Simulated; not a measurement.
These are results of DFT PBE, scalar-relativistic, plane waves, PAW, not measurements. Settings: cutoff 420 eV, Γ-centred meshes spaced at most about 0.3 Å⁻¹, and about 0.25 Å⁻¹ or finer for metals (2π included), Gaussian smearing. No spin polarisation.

All energies are static (0 K, no zero-point motion).

Compare these two cells of Hf₂PbO₃, each relaxed at this level.

A.

```yaml
crystal:
  lattice:
    - [3.55972, 0.00000, 0.00000]
    - [-1.77986, 3.08281, 0.00000]
    - [0.00000, 0.00000, 8.24246]
  atoms:
    - { symbol: Hf, position: [0.33333, 0.66667, 0.33389] }
    - { symbol: Hf, position: [0.66667, 0.33333, 0.66611] }
    - { symbol: Pb, position: [0.00000, 0.00000, 0.00000] }
    - { symbol: O, position: [0.33333, 0.66667, 0.67653] }
    - { symbol: O, position: [0.66667, 0.33333, 0.32347] }
    - { symbol: O, position: [0.00000, 0.00000, 0.50000] }
```

B.

```yaml
crystal:
  lattice:
    - [2.74314, 1.58375, 5.12195]
    - [-2.74314, 1.58375, 5.12195]
    - [0.00000, -3.16751, 5.12195]
  atoms:
    - { symbol: Hf, position: [0.76075, 0.76075, 0.76075] }
    - { symbol: Hf, position: [0.23925, 0.23925, 0.23925] }
    - { symbol: Pb, position: [0.00000, 0.00000, 0.00000] }
    - { symbol: O, position: [0.00000, 0.50000, 0.00000] }
    - { symbol: O, position: [0.50000, 0.00000, 0.00000] }
    - { symbol: O, position: [0.00000, 0.00000, 0.50000] }
```

Problem. Which form is favoured at zero pressure, and by what margin per atom?

Solution. A is lower, by 252 meV/atom. A has space group P-3m1 (No. 164), 15.1 Å³/atom and no gap on its mesh; B has space group R-3m (No. 166), 22.3 Å³/atom and no gap. Counting O atoms around Hf and Pb (those within 1.25 times the shortest such distance or 1.15 times the sum of covalent radii; a plus sign parts nearer from farther groups; the shortest distance is added where it is long for a bond), A has Hf 3+3, Pb 6+2 from 3.4 Å and B has Hf 3, Pb 6 from 3.0 Å. The denser one is the lower, and pressure would at first widen the difference. In A, Hf is surrounded by 3 O at 2.06 Å, 3 O at 2.47 Å, 1 O at 2.82 Å, 9 Hf at 3.42–3.56 Å and 3 Pb at 3.43 Å; Pb has 6 O at 3.37 Å, 6 Hf at 3.43 Å and 6 Pb at 3.56 Å; O on a site of symmetry 3m has 3 Hf at 2.06 Å, 3 O at 2.52 Å, 1 Hf at 2.82 Å and 3 Pb at 3.37 Å; 1 more site not described. In B, Hf is surrounded by 3 O at 1.94 Å and 4 Pb at 3.48–3.68 Å; Pb has 6 O at 3.01 Å and 8 Hf at 3.48–3.68 Å; O is surrounded by 2 Hf at 1.94 Å, 4 O at 2.74 Å and 2 Pb at 3.01 Å. Both come from invented guesses.

These runs have no spin–orbit coupling, which can matter for Hf and Pb. Cells relaxed within their symmetry can be saddle points.
